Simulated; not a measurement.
# InSe and its competing phases

Theory: DFT PBE, scalar-relativistic, plane waves, PAW. All cells share a 420 eV cutoff and Γ-centred k meshes spaced at most about 0.3 Å⁻¹ (about 0.25 or finer for metals, 2π included). No spin polarisation.

Formation energies are uncorrected and refer to the elements' standard structures at the same level.

Temperature and zero-point effects are left out. No dispersion correction is applied, so the spacing and binding between layers, chains or molecules are poorly described (R3m), and this can change margins and order among such cells. In Fm-3m an odd number of electrons in the primitive cell allows no gap without spin; a larger cell or a magnetic state could open one. The reference form of Se is held partly by dispersion forces, which this level lacks.

The competitors are the elements and 5 reference phases of this chemical system (from databases or known types: In2Se3, In3Se, In6Se7, InSe, InSe2), relaxed at the same level; some compounds that the Crystallography Open Database lists (In9Se14) aren't among them, so the margin is a lower bound.

The candidate was reached from: TmP type (Fm-3m).

```xyz
2
Lattice="0.0000 2.9605 2.9605 2.9605 0.0000 2.9605 2.9605 2.9605 0.0000" Properties=species:S:1:pos:R:3 pbc="T T T"
In    0.0000    0.0000    0.0000
Se    2.9605    2.9605    2.9605
```

Q: Is it stable, and against what?

A: Not the lowest form: another structure of the same formula lies lower. Its formation energy is -0.437 eV/atom. The lowest competing phase at this composition is this:

```json
{"phase": "InSe", "space group": "R3m (No. 160)", "source": "Materials Project", "share of atoms": "1.0000", "ΔE_f (eV/atom)": "-0.526"}
```

The candidate lies 89 meV/atom above this phase (88 meV/atom from unrounded values). Its margin to the true hull is at least that. The candidate matches no cell in the subsets of the Crystallography Open Database and the Materials Project at hand. It is metastable at best. Whether it is a true minimum wasn't tested by phonons. It has the rock salt type.
